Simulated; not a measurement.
# How far is this Cd2SeS from the hull?

All numbers below come from an electronic-structure code, DFT PBE, scalar-relativistic, plane waves, PAW. Settings: cutoff 420 eV, Γ-centred meshes spaced at most about 0.3 Å⁻¹ (2π included), Gaussian smearing. No spin polarisation.

The zero of energy is the elements' standard structures at the same level; no fitted shifts are applied.

All energies are static (0 K, no zero-point motion). The reference forms of S and Se are held partly by dispersion forces, which this level lacks.

The competitors are the elements and 5 reference phases of this chemical system (from databases or known types: Cd2SeS, CdS, CdS2, CdSe, CdSe2), relaxed at the same level; other known phases may be missing.

The candidate was reached from: Se and S ordered on zinc blende sites.

```cif
data_structure
_symmetry_space_group_name_H-M 'P 1'
_symmetry_Int_Tables_number 1
_cell_length_a 7.4289
_cell_length_b 7.4289
_cell_length_c 7.4289
_cell_angle_alpha 33.516
_cell_angle_beta 33.516
_cell_angle_gamma 33.516
_cell_volume 111.33
loop_
_atom_site_label
_atom_site_type_symbol
_atom_site_fract_x
_atom_site_fract_y
_atom_site_fract_z
_atom_site_occupancy
Cd1 Cd 0.99663 0.99663 0.99663 1
Cd2 Cd 0.50355 0.50355 0.50355 1
Se1 Se 0.12420 0.12420 0.12420 1
S1 S 0.62562 0.62562 0.62562 1
```

The lowest competing mixture at this composition:

```tsv
phase	space group	source	share of atoms	ΔE_f (eV/atom)
CdS	P6_3mc (No. 186)	COD	0.5000	-0.660
CdSe	F-43m (No. 216)	Materials Project	0.5000	-0.633
```

Question: What are the hull's energy here, the candidate's formation energy and its margin?

Answer: The hull lies at -0.647 eV/atom, the weighted sum of the last column. The candidate has -0.637 eV/atom, which is 10 meV/atom above it. The candidate matches no cell in the subsets of the Crystallography Open Database and the Materials Project at hand. Such a margin is small enough for a metastable phase. Checks: no imaginary mode on a 2×2×2 q mesh.
